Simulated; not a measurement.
Method: DFT PBE, scalar-relativistic, plane waves, PAW. Settings: cutoff 420 eV, Γ-centred meshes spaced at most about 0.3 Å⁻¹, and about 0.25 Å⁻¹ or finer for metals (2π included), Gaussian smearing. No spin polarisation.

Each guess is relaxed in cell and atoms at zero pressure, on a coarse mesh first where it starts far from rest and then on a converged one. The steps can't lower the symmetry of the start, but it can rise. Energies are static (0 K, no zero-point motion).

Two unrelaxed guesses for Sn2H:

Guess 1.

```cif
data_structure
_symmetry_space_group_name_H-M 'Fm-3m'
_symmetry_Int_Tables_number 225
_cell_length_a 6.4707
_cell_length_b 6.4707
_cell_length_c 6.4707
_cell_angle_alpha 90.000
_cell_angle_beta 90.000
_cell_angle_gamma 90.000
_cell_volume 270.93
loop_
_atom_site_label
_atom_site_type_symbol
_atom_site_symmetry_multiplicity
_atom_site_Wyckoff_symbol
_atom_site_fract_x
_atom_site_fract_y
_atom_site_fract_z
_atom_site_occupancy
Sn1 Sn 8 c 0.25000 0.25000 0.75000 1
H1 H 4 a 0.00000 0.00000 0.00000 1
```

Guess 2.

```cif
data_structure
_symmetry_space_group_name_H-M 'P4/mmm'
_symmetry_Int_Tables_number 123
_cell_length_a 4.4655
_cell_length_b 4.4655
_cell_length_c 2.9417
_cell_angle_alpha 90.000
_cell_angle_beta 90.000
_cell_angle_gamma 90.000
_cell_volume 58.66
loop_
_atom_site_label
_atom_site_type_symbol
_atom_site_symmetry_multiplicity
_atom_site_Wyckoff_symbol
_atom_site_fract_x
_atom_site_fract_y
_atom_site_fract_z
_atom_site_occupancy
Sn1 Sn 2 e 0.00000 0.50000 0.50000 1
H1 H 1 a 0.00000 0.00000 0.00000 1
```

Question: Do they relax into the same structure? If not, which is lower?

Answer: No. Guess 2 ends lower, by 15 meV/atom. Guess 1: Fm-3m at 22.6 Å³/atom → Fm-3m (anti-fluorite type) at 20.5 Å³/atom; Guess 2: P4/mmm at 19.6 Å³/atom → P4/mmm at 20.3 Å³/atom. Counting H atoms around Sn (those within 1.25 times the shortest such distance or 1.15 times the sum of covalent radii; the shortest distance is added where it is long for a bond), the end of guess 1 and the end of guess 2 both have Sn 4 from 2.7 Å. End of guess 1. Conventional cell: a = 6.267 Å. Around Sn lie 4 H at 2.71 Å and 6 Sn at 3.13 Å; H has 8 Sn at 2.71 Å. End of guess 2. Conventional cell: a = 4.414 Å, c = 3.123 Å. Sn has 4 H at 2.70 Å and 6 Sn at 3.12 Å; around H lie 8 Sn at 2.70 Å and 2 H at 3.12 Å.

Cells without such a test can be saddle points. Shaken at random and relaxed again, the end of guess 1 falls into a cell with space group P1 (No. 1), 253 meV/atom lower and the lowest form computed, so it is a saddle point or a shallow minimum. Even the lowest of the cells shown lies +0.47 eV/atom against the elements. The k mesh leaves some 4 meV/atom of noise in the energy of each metallic cell. With hydrogen, zero-point motion can shift such differences by 10 meV/atom or more. Some types were kept out of the candidates beforehand, so the set may lack a known form.
